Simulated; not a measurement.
Theory: DFT PBE, scalar-relativistic, plane waves, PAW. Settings: cutoff 420 eV, Γ-centred meshes spaced at most about 0.3 Å⁻¹, and about 0.25 Å⁻¹ or finer for metals (2π included), Gaussian smearing. Collinear spin in cells that started with moments and kept them past the coarse steps, no spin elsewhere.

All energies are static (0 K, no zero-point motion). All come from trial cells, and lower structures may exist.

**Question.** Which of these relaxed structures of TiAsSe3 is the lowest in energy?
A.

```
Ti As Se
1.0
     4.91386    0.00000    0.00000
     0.00000    4.91386    0.00000
     0.00000    0.00000    4.91386
Ti As Se
1 1 3
Direct
  0.50000 0.50000 0.50000
  0.00000 0.00000 0.00000
  0.50000 0.50000 0.00000
  0.00000 0.50000 0.50000
  0.50000 0.00000 0.50000
```

B.

```
Ti As Se
1.0
     3.32498    1.91968    3.51424
    -3.32498    1.91968    3.51424
     0.00000   -3.83935    3.51424
Ti As Se
1 1 3
Direct
  0.00000 0.00000 0.00000
  0.50000 0.50000 0.50000
  0.00000 0.64073 0.35927
  0.35927 0.00000 0.64073
  0.64073 0.35927 0.00000
```

C.

```
Ti As Se
1.0
     4.98178    0.00000    0.00000
     0.00000    4.98178    0.00000
     0.00000    0.00000    4.98178
Ti As Se
1 1 3
Direct
  0.00000 0.00000 0.00000
  0.50000 0.50000 0.50000
  0.50000 0.50000 0.00000
  0.50000 0.00000 0.50000
  0.00000 0.50000 0.50000
```

**Answer.** B. It has space group R32 (No. 155); the next, A, with the cubic perovskite type, space group Pm-3m (No. 221), lies 95 meV/atom higher. Largest moments: B no spin, A 0.0 μB, C 1.8 μB. Counting As or Se atoms around Ti (for each partner element, those within 1.25 times its shortest distance or 1.15 times the sum of covalent radii, where it is the nearest in units of that sum or under 1.3), the lowest has Ti 3 and the next has Ti 6.

In R32 an odd number of electrons in the primitive cell allows no gap without spin; a larger cell or a magnetic state could open one. The magnetic state reached may not be the lowest. Cells relaxed within their symmetry can be saddle points. Some candidate types were left out of the draw beforehand, so a known form may be missing.

Time and hardware: 3 of the runs behind this (PBE cell relaxation; inputs of 5 atoms) took 86 s to 3.1 min of wall time each, on one thread of Arm Neoverse V1. Launch command: `dft run input.yaml --threads 1 --pin off --max-ram 2560MiB --backend cpu --events-out ev --progress --plain --runs-dir out`. The hosts were shared, and the program was a development build.
